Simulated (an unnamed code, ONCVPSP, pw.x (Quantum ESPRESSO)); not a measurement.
# Equation-of-state test of one ONCV potential (Sc)

ONCVPSP 4.0.1 input, shortened (lines: element, Z, core and valence counts, functional; n l f; lmax; l rc ep ncon nbas qcut; lloc lpopt rc5 dvloc0; l nproj debl; icmod fcfact rcfact), PBEsol, scalar-relativistic:

```
  Sc 21.00    5    2  -116133      upf
    1    0    2.00
    2    0    2.00
    2    1    6.00
    3    0    2.00
    3    1    6.00
    3    2    1.00
    4    0    2.00
    2
    0    3.20    0.00    4    7    1.60
    1    2.45    0.29    4    9    3.50
    2    2.05    0.00    4    9    9.20
    4    3    1.80    2.00
    0    1    0.50
    1    1    0.90
    2    2    2.00
    2    0.35    1.05
```

Crystal test: bcc Sc in pw.x 7.5, no spin, 13³ k-points, Fermi–Dirac smearing 0.01 Ry, cutoffs 70/280 Ry. The reference is all-electron LAPW (unnamed code) with the same functional, mesh and smearing; V0 and B0 come from Birch–Murnaghan fits to the pressures at five volumes. Errors are pseudo minus all-electron; Δ is the rms difference of the E(V) curves that follow from these fits, minima aligned, over ±6 % about the mean V0. Mesh and smearing are coarse, so the numbers serve the comparison and aren't converged zero-temperature values; the lattice is a test structure that the element need not adopt.

```
V (Å³/atom)  P all-electron (GPa)  P pseudo (GPa)
     22.786                  3.09           -0.62
     23.385                  1.49           -2.14
     23.985                  0.05           -3.49
     24.585                 -1.25           -4.69
     25.184                 -2.42           -5.75
```

All-electron: a0 = 3.635 Å (V0 = 24.01 Å³/atom), B0 = 54.6 GPa.

Pseudopotential: mean pressure error (GPa): -3.53. The pressure does not cross zero within the volumes sampled, so no fit is given. The largest radius (3.20 bohr) exceeds half the bond length (2.97 bohr), so the spheres overlap, which is one possible source of error among others. This is a poor potential for the solid.

**Question.** At the middle volume, how do free energy and pressure move when the wave cutoff is lowered (ecutrho kept at four times it)?

**Answer.**

| cutoff (Ry) | shift of F (meV/atom) | shift of P (GPa) |
| --- | --- | --- |
| 32 | +687.9 | -12.40 |
| 42 | +143.8 | -4.95 |
| 56 | +6.0 | -0.40 |

The 8 pw.x runs together took about 47 s on one core of a shared server CPU.
